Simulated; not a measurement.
Computed with DFT PBE, scalar-relativistic, plane waves, PAW. All cells share a 420 eV cutoff and Γ-centred k meshes spaced at most about 0.3 Å⁻¹ (2π included). No spin polarisation in the final relaxations.

All energies are static (0 K, no zero-point motion). All come from trial cells, and lower structures may exist.

Question: These unrelaxed guesses for ZnCdTe2 are each relaxed within their symmetry. Order them by the energy at which they end, lowest first.
A.

```
Zn Cd Te
1.0
     4.23991    0.00000    0.00000
     0.00000    4.23991    0.00000
     0.00000    0.00000    5.99614
Zn Cd Te
1 1 2
Direct
  0.50000 0.50000 0.00000
  0.00000 0.00000 0.50000
  0.50000 0.00000 0.75000
  0.00000 0.50000 0.25000
```

B.

```
Zn Cd Te
1.0
     4.23645    0.00000    0.00000
    -2.11822    3.66887    0.00000
     0.00000    0.00000    6.93507
Zn Cd Te
1 1 2
Direct
  0.33333 0.66667 0.00000
  0.66667 0.33333 0.50000
  0.33333 0.66667 0.38500
  0.66667 0.33333 0.88500
```

Answer: A (ends in P-4m2, 0 meV/atom), B (ends in P3m1, 13 meV/atom).

These runs have no spin–orbit coupling, which can matter for Te. Cells relaxed within their symmetry can be saddle points. Some types were kept out of the candidates beforehand, so the set may lack a known form.

Timing: of two of the runs behind this (PBE cell relaxation; inputs of 4 atoms), the shorter needed 32 s of wall time and the longer 86 s, on one thread of Intel Xeon at 2.7 GHz. Launch command: `dft run input.yaml --threads 1 --pin off --max-ram 2560MiB --backend cpu --events-out ev --progress --plain --runs-dir out`. The hosts were shared with other jobs. The program was a development build.
